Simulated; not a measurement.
## Two-dimensional AgAs (FeSe-type layer)

A guessed layer is relaxed in its plane on PAW files, symmetry kept. The start:

```xyz
4
Lattice="4.1712 0.0000 0.0000 0.0000 4.1712 0.0000 0.0000 0.0000 22.0000" Properties=species:S:1:pos:R:3 pbc="T T T"
Ag    0.0000    0.0000   11.0000
Ag    2.0856    2.0856   11.0000
As    0.0000    2.0856   12.5840
As    2.0856    0.0000    9.4160
```

All numbers are r²SCAN results (scalar-relativistic) from the program, with a Γ-centred 9×9×1 k mesh, Fermi–Dirac smearing of 0.02 eV, no spin polarisation. Methods: LAPW: all electrons, basis error target 1 meV/atom; PAW: frozen-core files, cutoff 500 eV.

The relaxation takes a 10×10×1 mesh and no images along the normal. Single points take 16 Å of vacuum and a dipole correction. Whether the layer is stable against distortions or other structures wasn't tested.

The PAW files were made under PBE.

Q: What geometry does it relax to?

A: a = 4.549 Å, 2.340 Å between the outer atoms, shortest distance 2.558 Å. The cell:
```
Ag As
1.0
     4.54919    0.00000    0.00000
     0.00000    4.54919    0.00000
     0.00000    0.00000   18.33960
Ag As
2 2
Direct
  0.00000 0.00000 0.50000
  0.50000 0.50000 0.50000
  0.00000 0.50000 0.56379
  0.50000 0.00000 0.43621
```

Q: What are its gap and its levels against the vacuum?

A: LAPW: no gap, work function 4.80 eV. PAW: no gap, work function 4.80 eV.

Q: How does its energy compare with the elements (Ag fcc, As grey As)?

A: It lies at +0.638 eV/atom by LAPW and +0.639 eV/atom by PAW. The functional lacks long-range dispersion, which matters for the layered or molecular reference states.

Q: Both vectors of the plane are scaled by 1.06, heights and fractions held. What does LAPW give?

A: The energy rises by 85.6 meV/atom, the mean stress in the plane is -3.7 N/m (positive in compression), and the sheet is: no gap, work function 4.85 eV. Read as harmonic, ΔE/(A·ε²) = C11 + C12 ≈ 74 N/m with the atoms clamped, a rough figure, since a strain of this size isn't harmonic.

Q: What changes if relativity is switched off, at the same positions?

A: LAPW then gives: no gap, work function 4.93 eV.

Cost: 6 timed runs behind this (inputs of 4 atoms) took 66 s to 7.4 min of wall time each (median 3.6 min), on 2 threads of Arm Neoverse V1. Launch command: `dft run input.yaml --threads 2 --pin off --max-ram 5120MiB --backend cpu --events-out ev --progress --plain --runs-dir out`. The hosts were shared with other jobs. The program was a development build.
